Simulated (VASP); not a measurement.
# Si63C64 (a cell with a defect) in VASP: hyperfine couplings with PBE

Aim: the hyperfine couplings of Si63C64 (a cell with a defect) with PBE.

Everything below comes from runs of VASP 6.6.1. Logs are shortened: lines on timing, memory, paths and dates and some standing lists are left out, and cuts for length are marked.

## (1) The crystal as given

The cell holds a defect, 127 atoms: a = 12.377 Å, b = 12.377 Å, c = 10.129 Å, α = 90.00°, β = 90.00°, γ = 120.00°.

The cell was built by a generator and needn't be a form met in nature.

## (2) Hyperfine couplings, PBE, collinear spin, ferromagnetic start

INCAR

```
PREC = Accurate
ENCUT = 420
EDIFF = 1E-7
ISMEAR = 0
SIGMA = 0.01
LREAL = F
LASPH = T
NELM = 60
ALGO = Normal
ISIF = 2
LWAVE = F
LCHARG = F
ISPIN = 2
MAGMOM = 0 0 0 0 0 0 0 0 0 0 0 0 0 0 0 0 0 0 0 0 0 0 0 0 0 0 0 0 0 0 0 0 0 0 0 0 0 0 0 0 0 0 0 0 0 0 0 0 0 0 0 0 0 0 0 0 0 0 0 0 0 0 0 0.75 0 0 0.75 0 0 0 0 0 0 0 0 0 0 0 0 0 0 0 0 0 0 0 0 0 0 0 0 0 0 0 0 0 0 0 0 0 0 0 0 0 0 0 0 0 0 0 0 0 0 0 0.75 0 0 0 0 0 0 0 0 0 0 0 0.75
LORBIT = 11
NUPDOWN = 3
GGA = PE
LHYPERFINE = T
NELECT = 509
ISYM = 0
NCORE = 4
LDMATRIX = T
NGYROMAG = -8.4655 10.7084
LEFG = T
```

KPOINTS

```
Automatic mesh
0
Gamma
  1 1 1
```

POSCAR

```
Si63C64                                 
1.0
   12.3767288000      0.0000000000      0.0000000000
   -6.1883644000     10.7185615566      0.0000000000
    0.0000000000      0.0000000000     10.1289978000
  Si              C             
    63    64
Direct
     0.0833983071415457    0.1667966018425494    0.2487897300689764
     0.0000000000555885    0.9999999970866789    0.4985272675798328
     0.1666597229515353    0.0833298633406845    0.7501643664306638
     0.0004491321360899    0.2492748593713522    0.0000651632046946
     0.0833614648952581    0.4166771175151405    0.2495067453466629
     0.0004487511031578    0.2503914998118353    0.4997533367366183
[... 119 lines left out ...]
     0.7496919401356030    0.7500082781248342    0.6861437190831748
     0.9080227690423617    0.8160455849193066    0.9313494371294884
```

Potentials or basis: VASP PAW PBE potentials, release 64 (Si, C).

Run with:

```console
$ cat potpaw_PBE.64/Si/POTCAR potpaw_PBE.64/C/POTCAR > POTCAR
$ mpirun -np 8 vasp_std > vasp.out
```

OUTCAR:

```text
PREC = Accurate
   ENCUT = 420
   EDIFF = 1E-7
   ISMEAR = 0
   LREAL = F
   LASPH = T
   NELM = 60
   ISIF = 2
   ISPIN = 2
   LORBIT = 11
   NUPDOWN = 3
   GGA = PE
   NELECT = 509
   ISYM = 0

 ion  position               nearest neighbor table
   1  0.083  0.167  0.249-  64 1.84  68 1.89  84 1.89  65 1.92   4 3.08  20 3.08  17 3.09  49 3.09
                            21 3.09   5 3.09  13 3.10  61 3.10   2 3.10   6 3.11  22 3.11
   2  0.000  1.000  0.499-  77 1.90  65 1.90 125 1.90  66 1.91  50 3.10  62 3.10   6 3.10  22 3.10
                            14 3.10  18 3.10  13 3.10   1 3.10  61 3.10  63 3.11  51 3.11   3 3.11
   3  0.167  0.083  0.750-  67 1.84  66 1.90  82 1.90  86 1.90  23 3.09  19 3.09  15 3.09   7 3.09
                            16 3.09  20 3.09  63 3.09  51 3.09  22 3.10  18 3.10   2 3.11
   4  0.000  0.249  0.000- 115 1.83  71 1.89  68 1.90 119 1.91  20 3.07   1 3.08  48 3.09  49 3.09
                            51 3.09  24 3.10   5 3.10  52 3.10   7 3.10  55 3.10   8 3.11
   5  0.083  0.417  0.250-  68 1.89  72 1.89  88 1.90  69 1.91   8 3.09   1 3.09  21 3.09  53 3.09
                            25 3.09   9 3.09  49 3.09  24 3.10   6 3.10   4 3.10  10 3.10  26 3.10
   6  0.000  0.250  0.500-  65 1.88  70 1.89  69 1.89 113 1.90  22 3.09  26 3.09   7 3.09  10 3.09
                            54 3.09   2 3.10  55 3.10   5 3.10  50 3.10  51 3.10  49 3.11   1 3.11
   7  0.166  0.333  0.749-  70 1.89  86 1.89  90 1.90  71 1.91  55 3.09  23 3.09   3 3.09  51 3.09
                             6 3.09  22 3.09  26 3.10  11 3.10  27 3.10   4 3.10  20 3.10  24 3.10
   8  0.000  0.500  0.000- 119 1.88 123 1.88  75 1.89  72 1.90  28 3.09  24 3.09   9 3.09   5 3.09
                            53 3.09  56 3.10  52 3.10  11 3.10  59 3.10  55 3.10   4 3.11  12 3.11
   9  0.083  0.667  0.250-  76 1.89  72 1.89  92 1.90  73 1.91   8 3.09  13 3.09  29 3.09  53 3.09
[... 159 lines left out ...]
 114  0.750  1.000  0.686-  50 1.89  47 1.89  35 1.89  51 1.90
 115  0.908  0.092  0.931-  48 1.83   4 1.83  51 1.84
 116  0.750  0.250  0.187-  33 1.90  53 1.90  49 1.90  52 1.90
 117  0.833  0.417  0.438-  58 1.89  54 1.89  10 1.90  53 1.91
 118  0.750  0.250  0.687-  54 1.90  39 1.90  35 1.90  55 1.90
 119  0.917  0.334  0.938-   8 1.88  52 1.89  55 1.91   4 1.91
 120  0.750  0.500  0.187-  53 1.90  37 1.90  57 1.90  56 1.90
 121  0.833  0.667  0.438-  58 1.89  62 1.90  14 1.90  57 1.91
 122  0.750  0.500  0.687-  58 1.90  39 1.90  43 1.90  59 1.90
 123  0.917  0.583  0.938-   8 1.88  56 1.89  59 1.91  12 1.91
 124  0.750  0.750  0.187-  41 1.89  61 1.89  57 1.89  60 1.90
 125  0.832  0.916  0.439-  50 1.88  62 1.88   2 1.90  61 1.92
 126  0.750  0.750  0.686-  62 1.89  47 1.89  43 1.89  63 1.90
 127  0.908  0.816  0.931-  60 1.83  12 1.83  63 1.84

IMPORTANT INFORMATION: All symmetrisations will be switched off!
NOSYMM: (Re-)initialisation of all symmetry stuff for point group C_1.

----------------------------------------------------------------------------------------

                                     Primitive cell

  volume of cell :    1343.7202

  direct lattice vectors                    reciprocal lattice vectors
    12.376728800  0.000000000  0.000000000     0.080796793  0.046648050  0.000000000
    -6.188364400 10.718561557  0.000000000     0.000000000  0.093296101  0.000000000
     0.000000000  0.000000000 10.128997800     0.000000000  0.000000000  0.098726451

  length of vectors
    12.376728800 12.376728800 10.128997800     0.093296101  0.093296101  0.098726451

  position of ions in fractional coordinates (direct lattice)
     0.083398307  0.166796602  0.248789730
     0.000000000  0.999999997  0.498527268
     0.166659723  0.083329863  0.750164366
     0.000449132  0.249274859  0.000065163
     0.083361465  0.416677118  0.249506745
     0.000448751  0.250391500  0.499753337
[... 119 lines left out ...]
     0.749691940  0.750008278  0.686143719
     0.908022769  0.816045585  0.931349437

  ion indices of the primitive-cell ions
   primitive index   ion index
                 1           1
                 2           2
[... 854 lines left out ...]

  FREE ENERGIE OF THE ION-ELECTRON SYSTEM (eV)
  ---------------------------------------------------
  free  energy   TOTEN  =      -938.8139615076 eV

  energy  without entropy=     -938.8139615076  energy(sigma->0) =     -938.81396151

 Electric field gradients (V/A^2)
---------------------------------------------------------------------
 ion       V_xx      V_yy      V_zz      V_xy      V_xz      V_yz
---------------------------------------------------------------------
   1       4.424   -18.773    14.349    -0.000    -0.000    -0.486
   2      -3.582    -3.582     7.164    -0.000     0.000     0.000
   3       4.051     8.216   -12.267    -3.608    -7.351    -4.244
   4       7.041   -12.053     5.012   -10.215    -1.715   -12.346
   5      -0.534    -3.001     3.535     0.106    -0.210    -1.376
   6      -2.719     0.425     2.294     1.754     0.528    -0.454
[... 119 lines left out ...]
 126      -1.065    -0.026     1.091    -0.173    -0.615    -0.108
 127     -16.245    21.907    -5.662    -0.001     0.000    12.152
---------------------------------------------------------------------

 Electric field gradients after diagonalization (V/A^2)
 (convention: |V_zz| > |V_xx| > |V_yy|)
----------------------------------------------------------------------
 ion       V_xx      V_yy      V_zz     asymmetry (V_yy - V_xx)/ V_zz
----------------------------------------------------------------------
   1      14.356     4.424   -18.780       0.529
   2      -3.582    -3.582     7.164       0.000
   3      10.299     5.928   -16.227       0.269
   4      14.059     7.851   -21.910       0.283
   5      -3.281    -0.544     3.825       0.716
   6       2.403     1.176    -3.579       0.343
[... 119 lines left out ...]
 126       1.256     0.002    -1.259       0.997
 127     -16.245   -10.253    26.498       0.226
----------------------------------------------------------------------

           NMR quadrupolar parameters

 Cq : quadrupolar parameter    Cq=e*Q*V_zz/h
 eta: asymmetry parameters     (V_yy - V_xx)/ V_zz
 Q  : nuclear electric quadrupole moment in mb (millibarn)
----------------------------------------------------------------------
 ion       Cq(MHz)       eta       Q (mb)
----------------------------------------------------------------------
   1      -0.045       0.529       1.000
   2       0.017       0.000       1.000
   3      -0.039       0.269       1.000
   4      -0.053       0.283       1.000
   5       0.009       0.716       1.000
   6      -0.009       0.343       1.000
[... 119 lines left out ...]
 126      -0.003       0.997       1.000
 127       0.064       0.226       1.000
----------------------------------------------------------------------

 Fermi contact (isotropic) hyperfine coupling parameter (MHz)
 -------------------------------------------------------------
  ion      A_pw      A_1PS     A_1AE     A_1c      A_tot
 -------------------------------------------------------------
   1      -0.036    -0.036     5.977     0.003     5.977
   2      -0.007    -0.007    -1.271    -0.036    -1.271
   3      -0.036    -0.036     5.786    -0.006     5.786
   4      -0.038    -0.038     7.500     0.024     7.499
   5      -0.002    -0.002     0.424     0.002     0.424
   6       0.008     0.008     0.122     0.019     0.123
[... 119 lines left out ...]
 126       0.339     0.341     1.581    -0.594     1.579
 127      10.806    10.885    46.146   -19.043    46.068
 -------------------------------------------------------------

 Dipolar hyperfine coupling parameters (MHz)
 ---------------------------------------------------------------------
  ion      A_xx      A_yy      A_zz      A_xy      A_xz      A_yz
 ---------------------------------------------------------------------
   1       0.185    -0.258     0.073    -0.000     0.000     0.304
   2       0.262     0.262    -0.524    -0.000    -0.000     0.000
   3       0.010     0.188    -0.197    -0.154    -0.457    -0.264
   4       0.144    -0.332     0.188     0.104    -0.035    -0.042
   5       0.049    -0.011    -0.038     0.070    -0.010    -0.060
   6      -0.049     0.179    -0.130     0.210     0.210    -0.111
[... 119 lines left out ...]
 126      -0.087    -0.429     0.516     0.347     0.765     0.224
 127     -16.143    27.418   -11.276    -0.000     0.000    14.905
 ---------------------------------------------------------------------

 Total hyperfine coupling parameters after diagonalization (MHz)
 (convention: |A_zz| > |A_xx| > |A_yy|)
 ----------------------------------------------------------------------
  ion      A_xx      A_yy      A_zz     asymmetry (A_yy - A_xx)/ A_zz
 ----------------------------------------------------------------------
   1       6.162     5.539     6.231      -0.100
   2      -1.009    -1.009    -1.794      -0.000
   3       6.062     5.116     6.179      -0.153
   4       7.633     7.143     7.722      -0.063
   5       0.413     0.327     0.532      -0.161
   6      -0.268     0.209     0.427       1.116
[... 119 lines left out ...]
 126       1.176     0.851     2.709      -0.120
 127      29.925    29.716    78.562      -0.003
 ---------------------------------------------------------------------

 Spin-spin contribution to zero-field splitting tensor (MHz)
 ---------------------------------------------------------------
      D_xx      D_yy      D_zz      D_xy      D_xz      D_yz
 ---------------------------------------------------------------
      8.875     8.872   -17.747    -0.002    -0.000     0.000
 ---------------------------------------------------------------

 after diagonalization
 ---------------------------------------------
     D_diag          eigenvector (x,y,z)
 ---------------------------------------------
      8.871       0.502     0.865     0.000
      8.876      -0.865     0.502     0.000
    -17.747       0.000    -0.000     1.000
---------------------------------------------

 total charge

# of ion       s       p       d       tot
------------------------------------------
    1        0.704   0.974   0.000   1.678
    2        0.701   0.952   0.000   1.654
    3        0.704   0.973   0.000   1.678
    4        0.704   0.975   0.000   1.679
    5        0.705   0.966   0.000   1.670
    6        0.703   0.969   0.000   1.672
[... 119 lines left out ...]
  126        0.834   1.710   0.000   2.544
  127        0.862   1.629   0.000   2.491
--------------------------------------------------
tot         97.865 169.863   0.000 267.728

 magnetization (x)

# of ion       s       p       d       tot
------------------------------------------
    1       -0.002  -0.004   0.000  -0.006
    2        0.000  -0.001   0.000  -0.001
    3       -0.002  -0.004   0.000  -0.006
    4       -0.002  -0.004   0.000  -0.007
    5       -0.000  -0.000   0.000  -0.000
    6        0.000   0.001   0.000   0.001
[... 119 lines left out ...]
  126        0.001   0.009   0.000   0.009
  127        0.022   0.277   0.000   0.298
--------------------------------------------------
tot          0.095   1.431   0.000   1.526
```

Wall time 14 min (8 MPI ranks of Intel Xeon 6975P-C (Granite Rapids), shared host); peak memory 0.36 GiB.

What came out:

- Free energy: -938.8140 eV
- Largest force: 0.007 eV/Å
- Net moment: 3.00 μB per cell
- Site moments: Si -0.01, -0.00, +0.00, +0.01; C +0.31, +0.02, +0.03, +0.30, +0.00, +0.01, -0.00 μB
- Valence electrons inside the program's atomic spheres: Si 1.68, 1.65, 1.67; C 2.49, 2.54, 2.53

Forces on the atoms (eV/Å):
```
Si   0.000  0.001  0.002
Si   0.000  0.000  0.002
Si   0.000  0.000  0.001
Si   0.001 -0.001 -0.001
Si  -0.001 -0.001 -0.001
Si  -0.002  0.000  0.003
Si   0.000 -0.002 -0.003
Si  -0.005 -0.003  0.002
Si  -0.002  0.000 -0.001
Si  -0.003 -0.001  0.001
Si  -0.003 -0.002 -0.004
Si  -0.001  0.001 -0.001
Si   0.001  0.000  0.002
Si  -0.001 -0.002  0.003
Si  -0.002  0.001 -0.003
Si  -0.001  0.000 -0.001
Si   0.000  0.000  0.000
Si   0.001  0.002  0.003
Si  -0.002 -0.001  0.001
Si  -0.001 -0.001 -0.001
Si   0.001 -0.001 -0.001
Si   0.002  0.000  0.003
Si  -0.002 -0.001  0.001
Si   0.000 -0.003  0.000
Si   0.000  0.000 -0.006
Si   0.000 -0.001 -0.003
Si   0.003 -0.002 -0.004
Si  -0.003  0.002  0.000
Si  -0.001  0.002 -0.001
Si  -0.001  0.000 -0.003
Si   0.000  0.004 -0.004
Si   0.000  0.006  0.002
Si   0.000  0.003  0.003
Si   0.000  0.003  0.001
Si   0.002 -0.001  0.001
Si  -0.001  0.000  0.003
Si   0.002 -0.001  0.003
Si   0.004  0.002  0.001
Si   0.000  0.000 -0.004
Si   0.005 -0.003  0.002
Si   0.002  0.000 -0.001
Si   0.003 -0.001  0.001
Si   0.000  0.002  0.001
Si   0.003  0.002  0.000
Si   0.001  0.002 -0.001
Si   0.001  0.000 -0.003
Si   0.002  0.001 -0.003
Si   0.001  0.000 -0.001
Si   0.000  0.000  0.000
Si  -0.001  0.002  0.003
Si   0.000  0.000  0.001
Si   0.001  0.000  0.003
Si  -0.002 -0.001  0.003
Si  -0.004  0.002  0.001
Si   0.002 -0.001  0.001
Si   0.000  0.001  0.003
Si   0.000  0.001  0.000
Si   0.000 -0.005  0.001
Si   0.000  0.002  0.001
Si   0.001  0.001 -0.001
Si  -0.001  0.000  0.002
Si   0.001 -0.002  0.003
Si   0.000  0.000  0.001
C    0.000  0.000  0.007
C    0.000 -0.004  0.003
C    0.000  0.000  0.002
C    0.001  0.001  0.005
C    0.000 -0.002  0.001
C    0.001 -0.002 -0.004
C   -0.002  0.001 -0.001
C    0.000  0.004  0.001
C    0.003  0.002 -0.002
C   -0.001  0.002 -0.004
C    0.000  0.000 -0.001
C    0.002  0.001  0.000
C   -0.002  0.001  0.001
C   -0.004  0.002  0.003
C    0.000 -0.002 -0.001
C    0.003 -0.002  0.001
C   -0.002  0.001  0.001
C   -0.004 -0.002 -0.002
C    0.001  0.001 -0.001
C    0.000  0.000  0.001
C    0.000 -0.002  0.001
C   -0.001 -0.002 -0.004
C    0.002  0.001 -0.001
C    0.000  0.000  0.001
C    0.000  0.000 -0.007
C    0.000  0.000 -0.002
C    0.000  0.000  0.001
C   -0.002  0.001  0.000
C    0.000  0.000 -0.007
C   -0.002  0.000 -0.004
C    0.000  0.000  0.001
C    0.000 -0.003  0.000
C    0.000 -0.003 -0.002
C    0.000 -0.007 -0.001
C    0.000  0.001 -0.001
C    0.000  0.000  0.001
C    0.000  0.000 -0.004
C   -0.006  0.004 -0.001
C   -0.001  0.000  0.002
C    0.000  0.000  0.005
C   -0.003  0.002 -0.002
C    0.001  0.002 -0.004
C    0.000  0.000 -0.001
C    0.000  0.000  0.001
C    0.000  0.000 -0.007
C    0.002  0.000 -0.004
C    0.000  0.000  0.001
C   -0.003 -0.002  0.001
C    0.002  0.001  0.001
C    0.004 -0.002 -0.002
C   -0.001  0.001 -0.001
C   -0.001  0.001  0.005
C    0.000  0.000 -0.004
C    0.006  0.004 -0.001
C    0.001  0.000  0.002
C    0.000  0.000  0.001
C    0.000 -0.001 -0.004
C    0.000  0.005 -0.002
C    0.000  0.001  0.002
C    0.000  0.000  0.001
C    0.002  0.001  0.001
C    0.004  0.002  0.003
C    0.000 -0.002 -0.001
C    0.000 -0.002  0.005
```

Caveat: the cell carries a net charge on a neutralising background, which shifts energy and pressure; the total moment is fixed, so each spin has its own Fermi level.
